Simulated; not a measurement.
Input

```yaml
crystal:
  lattice:
    - [-3.0458540186, 3.0445131837, 1.2625559217]
    - [3.0445131837, -3.0458540186, 1.2625559217]
    - [1.5727126448, 1.5727126448, -1.2650116632]
  atoms:
    - { symbol: Ni, position: [0.9999769886, 2.30114e-05, 1.0], spin: -0.645 }
    - { symbol: Ni, position: [0.7500230114, 0.2499769886, 0.5], spin: -0.645 }
hamiltonian:
  xc: blyp
  pseudopotentials:
    kind: paw
    paw:
      Ni: "pseudopotentials/Ni.paw"
basis:
  ecutwfc: 420
  fft_grid_basis: typed
kpoints:
  mp_grid: { grid: [17, 17, 16], shift: [0, 0, 0] }
magnetization:
  spin_polarized: true
scf:
  occupations: { method: fermi_dirac, width: 0.05 }
  lower_state_search: "off"
output:
  stress: true
  write_density: true
  write_potential: true
  elf: true
  volumetric_format: npy
```

Terminal output

```
Engine: dft, x86_64-unknown-linux-gnu
Pseudopotentials: kind: paw
Pseudopotential: Ni, paw, valence charge 18, recommended cutoff 420 eV (normal) 
Functional definition: BLYP
  parameter beta = 0.0042
  parameter a = 0.04918
  parameter b = 0.132
  parameter c = 0.2533
  parameter d = 0.349
  exchange = b88_x(beta = beta)
  correlation = lyp_c(a = a, b = b, c = c, d = d)
Crystal: 2 atoms, lattice volume = 24.176 Å³
Basis set: ecut = 420 eV, 489 PW (Γ), exchange–correlation on 60×60×36 points (8 copies of the dense FFT grid, shifted against one another)
Bands: 23, of which v1, the nominal top of the filled ones, is band 18 counted from 1 (17 counted from 0)
Symmetry: 4 space group operations
Space group: C2/c (ITA 15), of the structure as read, at distance tolerance 2.9e-5 Å
Magnetic group: BNS 15.85 (UNI 92), of the structure as read, at distance tolerance 2.9e-5 Å
k-points: 1233 of 4624
Non-local potential: Ni, projectors of the file, l = 0: 3, l = 1: 2, l = 2: 3, l = 3: 1
PAW form: soft (Blöchl's): semilocal exchange-correlation on the pseudo side does not see the compensation charge
PAW frozen core: Ni, regenerated for the run's functional, and the local potential with it (the file was generated under x = pbe(κ = 0.804, μ = 0.2195149727645171), c = pbe(β = 0.06672455060314922))
PAW one-centre angular grid: Ni, 590 points (default); XC on 64 Gauss nodes
Initial density: superposition of atomic densities (chi_scale 0.1, normalization cell)
Starting moments: Σ|m| = 1.29 μB on 2 of 2 sites
Initial wavefunctions: pseudopotential atomic-orbital guess
Functional: x = b88, c = lyp
SCF iter   1: F=—  HF=-11696.540235 eV  |F-HF|=—  |Δ(HF+E_count)|=         —  Δρ=5.00e-2 (↑4.16e-2 ↓5.00e-2)  dr2=1.16e0  dr2_m=1.45e-2  M=-1.106 μB ∫|m|=1.170 μB  β_m=0.30  ethr=3.10e-3  ⟨swp⟩=5.4  Hψ=210815  notcnv=0
SCF iter   2: F=—  HF=-11696.433266 eV  |F-HF|=—  |Δ(HF+E_count)|=   1.07e-1  Δρ=1.85e-2 (↑1.12e-2 ↓1.85e-2)  dr2=1.00e-1  dr2_m=1.79e-2  M=-1.156 μB ∫|m|=1.237 μB  β_m=1.00  ethr=3.10e-3  ⟨swp⟩=2.5  Hψ=96916  notcnv=0  defer=760
SCF iter   3: F=—  HF=-11696.417796 eV  |F-HF|=—  |Δ(HF+E_count)|=   1.55e-2  Δρ=1.05e-2 (↑6.06e-3 ↓1.05e-2)  dr2=4.30e-2  dr2_m=2.47e-3  M=-1.159 μB ∫|m|=1.286 μB  β_m=1.00  ethr=2.79e-4  ⟨swp⟩=2.0  Hψ=64455  notcnv=0  defer=760
SCF iter   4: F=—  HF=-11696.398033 eV  |F-HF|=—  |Δ(HF+E_count)|=   1.98e-2  Δρ=4.79e-3 (↑4.79e-3 ↓1.19e-3)  dr2=2.11e-3  dr2_m=1.35e-3  M=-1.180 μB ∫|m|=1.320 μB  β_m=1.00  ethr=1.19e-4  ⟨swp⟩=2.2  Hψ=74149  notcnv=0  defer=760
SCF iter   5: F=—  HF=-11696.403916 eV  |F-HF|=—  |Δ(HF+E_count)|=   5.88e-3  Δρ=2.84e-3 (↑2.84e-3 ↓7.57e-4)  dr2=1.21e-3  dr2_m=3.77e-4  M=-1.192 μB ∫|m|=1.338 μB  β_m=1.00  ethr=5.87e-6  ⟨swp⟩=2.0  Hψ=89614  notcnv=0  defer=760
SCF iter   6: F=—  HF=-11696.408216 eV  |F-HF|=—  |Δ(HF+E_count)|=   4.30e-3  Δρ=2.05e-3 (↑2.05e-3 ↓3.04e-4)  dr2=6.23e-4  dr2_m=2.19e-4  M=-1.202 μB ∫|m|=1.351 μB  β_m=1.00  ethr=3.37e-6  ⟨swp⟩=2.3  Hψ=88891  notcnv=0  defer=760
SCF iter   7: F=—  HF=-11696.410645 eV  |F-HF|=—  |Δ(HF+E_count)|=   2.43e-3  Δρ=1.12e-3 (↑1.12e-3 ↓4.65e-4)  dr2=7.04e-5  dr2_m=1.30e-4  M=-1.209 μB ∫|m|=1.361 μB  β_m=0.30  ethr=1.73e-6  ⟨swp⟩=2.0  Hψ=88699  notcnv=0  defer=760
Mixer restart at iter 7: flushing history
spin-set hold released at iteration 7 (site moments contracting): the magnetisation degrees of freedom join the quasi-Newton model from the next iteration; the mixer history was flushed
SCF iter   8: F=—  HF=-11696.412376 eV  |F-HF|=—  |Δ(HF+E_count)|=   1.73e-3  Δρ=1.22e-3 (↑1.22e-3 ↓1.01e-3)  dr2=1.05e-5  dr2_m=2.69e-4  M=-1.215 μB ∫|m|=1.369 μB  β_m=0.55  ethr=1.96e-7  ⟨swp⟩=2.0  Hψ=81158  notcnv=0  defer=760
SCF iter   9: F=—  HF=-11696.414646 eV  |F-HF|=—  |Δ(HF+E_count)|=   2.27e-3  Δρ=2.87e-3 (↑2.87e-3 ↓3.37e-4)  dr2=1.08e-3  dr2_m=4.79e-4  M=-1.238 μB ∫|m|=1.399 μB  β_m=0.65  ethr=2.90e-8  ⟨swp⟩=3.3  Hψ=125453  notcnv=0  defer=760
SCF iter  10: F=—  HF=-11696.414709 eV  |F-HF|=—  |Δ(HF+E_count)|=   6.36e-5  Δρ=2.16e-3 (↑9.43e-4 ↓2.16e-3)  dr2=1.27e-3  dr2_m=8.76e-5  M=-1.241 μB ∫|m|=1.406 μB  β_m=0.59  ethr=2.90e-8  ⟨swp⟩=3.2  Hψ=147919  notcnv=0  defer=760
SCF iter  11: F=—  HF=-11696.414571 eV  |F-HF|=—  |Δ(HF+E_count)|=   1.38e-4  Δρ=9.21e-4 (↑3.99e-4 ↓9.21e-4)  dr2=2.29e-4  dr2_m=1.65e-5  M=-1.244 μB ∫|m|=1.411 μB  β_m=0.77  ethr=2.90e-8  ⟨swp⟩=2.1  Hψ=105683  notcnv=0  defer=754
SCF iter  12: F=—  HF=-11696.414542 eV  |F-HF|=—  |Δ(HF+E_count)|=   2.90e-5  Δρ=1.93e-4 (↑9.92e-5 ↓1.93e-4)  dr2=9.33e-6  dr2_m=9.88e-7  M=-1.246 μB ∫|m|=1.413 μB  β_m=0.68  ethr=2.90e-8  ⟨swp⟩=2.0  Hψ=99572  notcnv=0  defer=753
SCF iter  13: F=—  HF=-11696.414541 eV  |F-HF|=—  |Δ(HF+E_count)|=   1.33e-6  Δρ=2.27e-5 (↑1.14e-5 ↓2.27e-5)  dr2=1.10e-7  dr2_m=2.11e-8  M=-1.247 μB ∫|m|=1.414 μB  β_m=0.84  ethr=2.59e-8  ⟨swp⟩=2.2  Hψ=78326  notcnv=0  defer=753
SCF iter  14: F=-11696.414541 eV  HF=-11696.414541 eV  |F-HF|=3.97e-9  |Δ(HF+E_count)|=  5.11e-10  Δρ=3.91e-6 (↑3.91e-6 ↓2.51e-6)  dr2=6.43e-9  dr2_m=1.23e-9  M=-1.247 μB ∫|m|=1.414 μB  ethr=2.78e-10  ⟨swp⟩=8.9  Hψ=347974  notcnv=0
SCF 1 converged in 14 iterations: F = -11696.414541 eV  dr2 = 6.43e-9
SCF converged after 14 iterations
Magnetization: -1.2470 μB (17.3765 up, 18.6235 down)
Absolute magnetization: 1.4155 μB (∫|ρ↑−ρ↓|, with the PAW one-centre terms)
Spin contamination: 0.0144 ħ² per cell (⟨S²⟩ above its minimum at these occupations)
Per-site moments (μB) at R_I (Å): [(-0.6605629217474434, 1.0328860501944672), (-0.6605629217474432, 1.0328860501944672)]
Free energy (F): -11696.414541 eV
Harris-Foulkes:  -11696.414541 eV  (|F-HF|=3.97e-9)
Internal energy: -11696.381442 eV  (E = F + TS)
E sigma→0 (E₀):  -11696.397991 eV
Entropy (-TS):   -0.033099 eV (-16.550 meV/atom)
Fermi energy:    16.305277 eV
--- Per-component energies (eV) ---
  E_band       = -624.196432
  E_kinetic    = 563.923137
  E_local      = -7238.271765  (includes V_loc(G=0)·N_el)
  E_nonlocal   = 1265.752223
  E_hartree    = 3025.530251
  E_xc         = -164.861023
  E_vxc        = -212.040547  (∫ρ·V_xc dr)
  E_paw        = -3284.799631  (= ΣΔE_a)
  E_vpaw       = -1054.617979  (= ΣTr[D̂ρ^β])
  E_aug_tail   = 0.000809  (compensation charges beyond the density's cutoff)
  E_ewald      = -5863.663118
  E_core_change = 0.007674  (= ΣΔE_core)
  E_smearing   = -0.033099  (= −TS)
  E_closure    = 0.000000  (closes the sum)
  Σ components = -11696.414541   (vs F -11696.414541, Δ=0.00e0)
--- Stress (GPa, compression-positive) ---
       -6.011293      -0.368858       0.135063
       -0.368858      -6.011293       0.135063
        0.135068       0.135068      -5.638729
  P = ⅓ Tr σ = -5.8871 GPa (-58.871 kbar)
--- Band table (eV; the first three rows and the last of 2466) ---
  k-point 0 ↑: bands = ["-86.0939", "-86.0717", "-46.6596", "-46.5737", "-46.5454", "-46.4939", "-46.4898", "-46.4885", "8.0503", "12.4130", "14.5324", "14.7933", "15.0529", "15.0768", "15.1833", "15.3104", "15.8893", "15.9214", "16.0546", "16.4285", "21.2619", "37.7883", "39.4725"]
  k-point 1 ↑: bands = ["-86.0930", "-86.0713", "-46.6575", "-46.5783", "-46.5506", "-46.4976", "-46.4895", "-46.4883", "8.1781", "12.5050", "14.5331", "14.7396", "15.0882", "15.1267", "15.1715", "15.2687", "15.5218", "15.8868", "15.9249", "17.1056", "21.2826", "36.1922", "39.5357"]
  k-point 2 ↑: bands = ["-86.0907", "-86.0702", "-46.6514", "-46.5914", "-46.5654", "-46.5046", "-46.4925", "-46.4876", "8.5564", "12.7664", "14.5051", "14.5925", "14.8829", "15.1448", "15.1798", "15.2749", "15.2982", "15.8771", "15.9318", "18.0671", "21.3539", "33.4603", "38.7533"]
  k-point 1232 ↓: bands = ["-86.8940", "-86.8940", "-47.5196", "-47.5196", "-47.3442", "-47.3442", "-47.3056", "-47.3056", "12.1391", "12.1391", "13.1845", "13.1845", "15.0889", "15.0889", "15.7726", "15.7726", "15.7894", "15.7894", "17.3028", "17.3028", "22.6461", "22.6461", "33.2128"]
```

Run time: the BLYP equation of state behind this (2 atoms in its input) took 56 s on 2 threads of Intel Xeon Platinum 8488C (Sapphire Rapids). The host was shared, and the program was a development build.
